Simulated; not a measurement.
# SiCl₂: computed properties

The calculation used DFT PBE, scalar-relativistic, plane waves, PAW.

Cutoff 420 eV; k points 6×6×4 on the computed 6-atom cell (Γ-centred); Gaussian smearing, width 0.02 eV; no spin polarisation.

The structure is relaxed at this level of theory with its symmetry kept, and needn't be the ground state of this composition.

Space group P4/nmm (No. 129), tetragonal, a = 5.450 Å, c = 6.719 Å. Around Si lie 1 Cl at 2.08 Å and 4 Cl at 2.74 Å; around Cl on a site of symmetry 4mm lies 1 Si at 2.08 Å; around Cl on a site of symmetry -4m2 lie 4 Si at 2.74 Å.

| Property | Result |
| --- | --- |
| Volume per atom | 33.26 Å³ |
| Formation energy from the elements' standard states (uncorrected) | -0.593 eV/atom |
| Kohn–Sham band gap | 1.12 eV |
| Orbital (Löwdin) character of the top 1 eV of the valence band | Cl 3p 45 %, Si 3s 34 %, Si 3p 19 % |
| Orbital (Löwdin) character of the lowest 1 eV of the conduction band | Si 3p 74 %, Cl 3p 13 %, unprojected 6 % |
| Bader charge by site (e) | Si (2 in the cell) 1.31, Cl (2 in the cell) -0.72, Cl (2 in the cell) -0.60 |

The cell holds layers, chains or molecules and no dispersion correction was added, so their binding is poorly described.

Another cell of SiCl2 relaxed alike, in P-1, lies 65 meV/atom lower, so this cell isn't the stable form at this level.

The cell was found from a structure generator's guess, not taken from experiment. Kohn–Sham gaps at this level usually fall short of measured ones. Löwdin shares on free-atom orbitals overweight diffuse shells in the empty bands.

Wall-clock times with 6 atoms in the input, where recorded: PBE cell relaxation (2 runs), 21 to 55 s each; PBE single point, 44 s. They ran on one thread of AMD EPYC 9R45 (Zen 5). Launch command: `dft run input.yaml --threads 1 --pin off --max-ram 2560MiB --backend cpu --events-out ev --progress --plain --runs-dir out`. The times give a sense of scale, and aren't a controlled comparison. The hosts were shared, and the program was a development build.
